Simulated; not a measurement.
BaO (NiAs type) under strain

BaO, NiAs type, relaxed with r2SCAN in a PAW code. The symmetry is P6_3/mmc (No. 194, hexagonal); conventional cell a = 3.811 Å, c = 6.727 Å, 21.15 Å³ an atom. Ba is surrounded by 6 O at 2.77 Å; O is surrounded by 6 Ba at 2.77 Å.

The axes x, y and z are those of this cell:
```yaml
crystal:
  lattice:
    - [3.81109, 0.00000, 0.00000]
    - [-1.90554, 3.30050, 0.00000]
    - [0.00000, 0.00000, 6.72726]
  atoms:
    - { symbol: Ba, position: [0.00000, 0.00000, 0.00000] }
    - { symbol: Ba, position: [0.00000, 0.00000, 0.50000] }
    - { symbol: O, position: [0.33333, 0.66667, 0.25000] }
    - { symbol: O, position: [0.66667, 0.33333, 0.75000] }
```

Unstrained: PBE gives an indirect gap of 2.324 eV, from K to Γ; the least direct gap is 2.593 eV at M. r2SCAN gives an indirect gap of 2.732 eV, from K to Γ; the least direct gap is 2.975 eV at M. With HSE06 the valence top lies at K and the conduction bottom at Γ, 3.648 eV higher; the smallest vertical gap, at M, is 3.912 eV. Meshes: PBE 12×12×4, r2SCAN 12×12×4, HSE06 6×6×4. Strains are changes of length per length, and xy shears are angles. After each strain the atoms were relaxed again with r2SCAN within the symmetry that the strain leaves, so tilts or polar shifts that break it weren't tested; points keep the names that they have in the unstrained zone. The cell comes from a prototype generator: it can be a known phase or a hypothetical one. Spin polarisation is off.

Changes of the least gap in eV (an overlap counts as a negative gap):

| strain | volume change (%) | space group | PBE | r2SCAN | HSE06 | energy rise, r2SCAN (meV/atom) |
| --- | --- | --- | --- | --- | --- | --- |
| xy shear, engineering strain (angle) +3.16 % | 0.0 | P2_1/m | -0.002 | -0.002 | -0.002 | 2.4 |

Xy shear, engineering strain (angle) +3.16 %. HSE06: the gap goes from 3.648 to 3.646 eV (-0.002 eV); the edges go from K → Γ to (1/3, 0.323, 0) → Γ. Stress change with r2SCAN, compression positive: xx -0.07, yy +0.05, zz +0.01, xy -1.16 GPa.

The runs are scalar-relativistic, without spin-orbit coupling.

The meshes of the hybrids are coarse, so their gaps aren't converged to the digits shown.

Timing: 9 timed runs behind this (inputs of 4 atoms) took 4.8 s to 3.3 min of wall time each (median 31 s), on 2 to 4 threads of Arm Neoverse N1 (where recorded). Of these: PBE band structure, 4.8 s on 2 threads; PBE single point, 14 s on 4 threads; PBE relaxation, 18 s on 2 threads; r2SCAN single point (2 runs), 6 to 31 s each on 2 to 4 threads; r2SCAN relaxation, 32 s on 2 threads; HSE06 single point (2 runs), 2.7 to 3.3 min each on 2 to 4 threads. Launch command of the longest: `dft run input.yaml --threads 4 --pin off --max-ram 3686MiB --backend cpu --events-out ev --progress --plain --runs-dir out`. This isn't a like-for-like benchmark. Some hosts were shared with other jobs. The program was a development build.
